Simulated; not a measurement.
The elements of this relaxed trial crystal are hidden behind letters.

```
lattice vectors (Å)
   3.3670   -3.5435    0.0000
   3.3670    3.5435    0.0000
   0.0000    0.0000    3.2273
fractional positions
X 0.5000 0.5000 0.0000
Z 0.0000 0.0000 0.5000
Q 0.2931 0.2931 0.5000
Q 0.7069 0.7069 0.5000
Q 0.8179 0.1821 0.0000
Q 0.1821 0.8179 0.0000
```

Computed with DFT PBE, scalar-relativistic, plane waves, PAW. The final run on the 6-atom cell used 420 eV, a Γ-centred 8×8×12 mesh, 0.02 eV smearing and no spin polarisation.

| Item | Value |
| --- | --- |
| Space group | Cmmm (No. 65) |
| Conventional cell | a = 6.734 Å, b = 7.087 Å, c = 3.227 Å |
| Volume per atom | 12.83 Å³ |
| Density | 6.48 g/cm³ |
| Energy over the elements | −1.432 eV/atom |
| Gap on the 8×8×12 mesh of the 6-atom cell | 0.40 eV |

Energies are uncorrected and count from the elements' standard states at the same level.

Question: X is a p-block element of period 5, Z is a p-block element of period 5 and Q is a p-block element of period 2. Which elements are they?

Answer: X = In, Z = Sb, Q = O, so the formula is InSbO4. Density times volume gives a mean mass of 6.48 × 12.83/1.6605 = 50.1 u per atom, and this set has 50.1 u. Around In lie 6 O at 2.13–2.25 Å; around Sb lie 6 O at 1.97–2.07 Å; around O on a site of symmetry 2mm lie 1 Sb at 1.97 Å and 2 In at 2.13 Å; 1 more site not described. Swapping In and Sb leaves the mass as it is, so only the distances can place them.

Spin–orbit coupling, which can matter for Sb, is left out. Kohn–Sham gaps at this level usually fall short of measured ones. The missing spin–orbit coupling can work the other way here. A later test with randomly moved atoms came back to the same energy, though modes that don't fit the test's cell weren't probed.

Wall time of the runs with 6 atoms in the input, where recorded: PBE single point, 0.95 s; PBE cell relaxation, 7.1 s. They ran on 4 threads of Intel Xeon 6975P-C (Granite Rapids). Launch command: `dft run input.yaml --threads 4 --pin off --max-ram 8192MiB --backend cpu --events-out ev --progress --plain --runs-dir out`. The times give a sense of scale, and aren't a controlled comparison. The hosts were shared, so the times are rough. The program was a development build.
